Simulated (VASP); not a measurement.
# ZrO₂: how does this run end? (atomisation energy)

ZrO₂, molecule in box, 3 atoms in the cell. LDA; PAW potentials O, Zr_sv (LDA set).

INCAR.step1:
```
SYSTEM = ZrO2
ALGO = All ; EDIFF = 1E-6
ENCUT = 525 ; GGA = CA
ISEARCH = 1 ; ISMEAR = 0
ISYM = 0 ; LASPH = .True.
LCHARG = .False. ; LMAXMIX = 4
LREAL = .False. ; LWAVE = .False.
NBANDS = 9 ; NELM = 300
PREC = Accurate ; SIGMA = 0.002
```

INCAR.step2, as INCAR.step1 but for:
```
- NBANDS = 9
+ NBANDS = 12
```

INCAR.step3:
```
SYSTEM = ZrO2
ALGO = Normal ; EDIFF = 1E-6
EDIFFG = -0.01 ; ENCUT = 525
GGA = CA ; IBRION = 2
ISMEAR = 0 ; ISYM = 0
LASPH = .True. ; LCHARG = .False.
LREAL = .False. ; LWAVE = .False.
NELM = 120 ; NSW = 40
PREC = Accurate ; SIGMA = 0.01
```

KPOINTS:
```
Automatic mesh
0
Gamma
  1 1 1
  0 0 0
```

POSCAR.step1:
```
O
1.0
   12.0000000000      0.0000000000      0.0000000000
    0.0000000000     12.4000000000      0.0000000000
    0.0000000000      0.0000000000     12.8000000000
O
1
Direct
    0.5000000000      0.5000000000      0.5000000000
```

POSCAR.step2:
```
Zr
1.0
   12.0000000000      0.0000000000      0.0000000000
    0.0000000000     12.4000000000      0.0000000000
    0.0000000000      0.0000000000     12.8000000000
Zr
1
Direct
    0.5000000000      0.5000000000      0.5000000000
```

POSCAR.step3:
```
ZrO2
1.0
   12.0000000000      0.0000000000      0.0000000000
    0.0000000000     12.0000000000      0.0000000000
    0.0000000000      0.0000000000     12.0000000000
O Zr
2 1
Direct
    0.5682229685      0.5833336394      0.5464720250
    0.4317770315      0.4166663606      0.4535279750
    0.5447212234      0.4382737075      0.5451736092
```

Commands (each step's output is kept before the next begins):
```
cat potpaw_LDA.64/O/POTCAR > POTCAR
cp INCAR.step1 INCAR
cp POSCAR.step1 POSCAR
mpirun -np 4 vasp_gam > vasp.out
cat potpaw_LDA.64/Zr_sv/POTCAR > POTCAR
rm WAVECAR CHG
cp INCAR.step2 INCAR
cp POSCAR.step2 POSCAR
mpirun -np 4 vasp_gam > vasp.out
cat potpaw_LDA.64/O/POTCAR potpaw_LDA.64/Zr_sv/POTCAR > POTCAR
rm WAVECAR CHG
cp INCAR.step3 INCAR
cp POSCAR.step3 POSCAR
mpirun -np 4 vasp_gam > vasp.out
```

## Answer

The run ends normally, but its results are wrong: atomisation energy 21.758 in place of 18.149 eV.

Cause: free atom without spin. Most free atoms have unpaired electrons. Without spin polarisation the atom lies too high, and the solid or molecule seems too strongly bound.

Changes that mend it:
```
(steps 1 and 2)
+ ISPIN = 2
+ MAGMOM = 2
```

The working inputs serve as the yardstick here. Their own meshes and cutoffs needn't be converged.

Timing: 3 timed runs behind this (inputs of 3 atoms) took 3.5 to 86 min of wall time each, on 4 MPI ranks of Intel Xeon Platinum 8175M (Skylake/Cascade Lake). Of these: LDA relaxation, 86 min. The hosts were shared with other jobs, which can slow a run.
